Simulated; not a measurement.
The elements of this relaxed trial crystal are hidden behind letters.

```
lattice vectors (Å)
  -1.6512    2.3350    4.9546
   1.6512   -2.3350    4.9546
   1.6512    2.3350   -4.9546
fractional positions
X 0.0000 0.0000 0.0000
Z 0.6666 0.6666 0.0000
Z 0.3334 0.3334 0.0000
Q 0.8317 0.3317 0.5000
Q 0.1683 0.6683 0.5000
Q 0.5000 0.0000 0.5000
```

Computed with DFT PBE, scalar-relativistic, plane waves, PAW. Settings of the last relaxation (6-atom cell): 420 eV, 12×12×12 k points, Gaussian smearing of 0.10 eV, no spin polarisation.

```
Space group                                 : Immm (No. 71)
Conventional cell                           : a = 3.302 Å, b = 4.670 Å, c = 9.909 Å
Volume per atom                             : 12.73 Å³
Density                                     : 10.52 g/cm³
Energy over the elements                    : −0.90 eV/atom
Gap on the 12×12×12 mesh of the 6-atom cell : 0 eV (a metal)
```

Energies are uncorrected and count from the elements' standard states at the same level.

Task: X is a d-block element of period 5, Z is a d-block element of period 6 and Q is a p-block element of period 2. Which elements are they?

Result: X = Zr, Z = Hf, Q = C, so the formula is Hf2ZrC3. Density times volume gives a mean mass of 10.52 × 12.73/1.6605 = 80.7 u per atom, and this set has 80.7 u. Zr has 6 C at 2.33–2.35 Å, 10 Hf at 3.30 Å and 2 Zr at 3.30 Å; around Hf lie 6 C at 2.32–2.34 Å, 7 Hf at 3.30 Å and 5 Zr at 3.30 Å; C on a site of symmetry mm2 is surrounded by 4 Hf at 2.32–2.34 Å and 2 Zr at 2.35 Å; 1 more site not described. Other sets within the hints have nearly the same mass, so mass alone doesn't settle it; this one was computed.

These runs have no spin–orbit coupling, which can matter for Hf. Symmetry constrained the relaxation, so the result can be a saddle point.

Wall time of the runs with 6 atoms in the input, where recorded: PBE single point, 46 s; PBE cell relaxation (2 runs), 63 s to 5.3 min each. They ran on one thread of Arm Neoverse V1. Launch command: `dft run input.yaml --threads 1 --pin off --max-ram 2560MiB --backend cpu --events-out ev --progress --plain --runs-dir out`. This isn't a like-for-like benchmark. The hosts were shared, and the program was a development build.
